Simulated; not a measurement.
# CuO: one input, then a changed one

The structure comes from a relaxation in the same program, started in the zincblende type. Whether it is a known phase or the ground state wasn't checked. The listed cell was then made from it by scaling, straining or moving an atom.

First run: DFT, PBE, PAW with the program's default frozen-core files, scalar-relativistic.

Command: `dft run input.yaml --threads 1 --pin off --max-ram 2048MiB --backend cpu --events-out ev --progress --plain --runs-dir out` The run took 5 s on 1 thread of AMD EPYC 7R43 64-Core Processor (Zen 3) (shared host), peak memory 0.44 GiB.

```yaml
crystal:
  lattice:
    - [0.0, 2.2160223487, 2.2160223487]
    - [2.2160223487, 0.0, 2.2160223487]
    - [2.2160223487, 2.2160223487, 0.0]
  atoms:
    - { symbol: Cu, position: [0.0, 0.0, 0.0] }
    - { symbol: O, position: [0.25, 0.25, 0.25] }
kpoints:
  mp_grid: { grid: [16, 16, 16] }
scf:
  occupations: { method: fermi_dirac, width: 0.05 }
hamiltonian:
  xc: pbe
  pseudopotentials: { kind: paw }
output:
  forces: true
  stress: true
  eigenvalues: true
  efg: { contact_densities: true }
```

Result: converged; pressure 9.75 GPa; 7 SCF iterations.

The input is then changed:

```diff
@@ -10,5 +10,5 @@
   mp_grid: { grid: [16, 16, 16] }
 scf:
-  occupations: { method: fermi_dirac, width: 0.05 }
+  occupations: { method: tetrahedron_uncorrected }
 hamiltonian:
   xc: pbe
@@ -19,3 +19,5 @@
   eigenvalues: true
   efg: { contact_densities: true }
+basis:
+  ecutwfc: "44.1 Ry"
```

Question: What does the second run give?

Answer: It converged; energy at zero smearing +0.6 meV/atom from the first run; pressure 9.79 GPa; 6 SCF iterations.
